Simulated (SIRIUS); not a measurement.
CuO in SIRIUS: the effect of target pressure

The system is CuO.

```
Cu O
1.0
     2.83633    0.00000    0.00000
    -1.41816    2.45633    0.00000
     0.00000    0.00000    2.76811
Cu O
1 1
Direct
  0.00000 0.00000 0.00000
  0.66667 0.33333 0.50000
```

Measurements of this composition are mostly on another form, of space group No. 15.

Alike in all runs:

- Program: SIRIUS 7.12.0
- Task: relaxation of cell and atoms
- Functional: PBE
- Potentials or basis: PseudoDojo 0.4.1 PBE standard (scalar relativistic)
- Cutoff: 1254 eV
- Density cutoff: 5016 eV
- k mesh: 5 × 5 × 4
- Occupations: fermi-dirac, width 0.05 eV
- Spin: no spin polarisation

Each run relaxes the cell or the atoms first.

```csv
target pressure,relaxed volume (Å³/atom)
0 GPa,9.69
5 GPa,9.41
10 GPa,9.18
20 GPa,8.78
30 GPa,?
```

What does the run with target pressure 30 GPa give?

Relaxed volume 8.46 Å³/atom.

Worked out: In Murnaghan's law V^(-B') rises as a straight line in P. The other rows fit best with B' = 4.3, V0 = 9.69 Å³/atom and B0 = 163 GPa, which gives 8.46 Å³/atom at 30 GPa, against the run's 8.46.

Caveats: all runs use coarse meshes; an odd number of electrons without spin polarisation forces a metal; a magnetic or distorted state may lie lower; the run has no spin polarisation.

Run times: 5 timed runs behind this (PBE cell relaxation; inputs of 2 atoms) took 20 to 34 s of wall time each (median 25 s), on 4 threads of Intel Xeon 6975P-C (Granite Rapids). The hosts were shared with other jobs, which can slow a run.
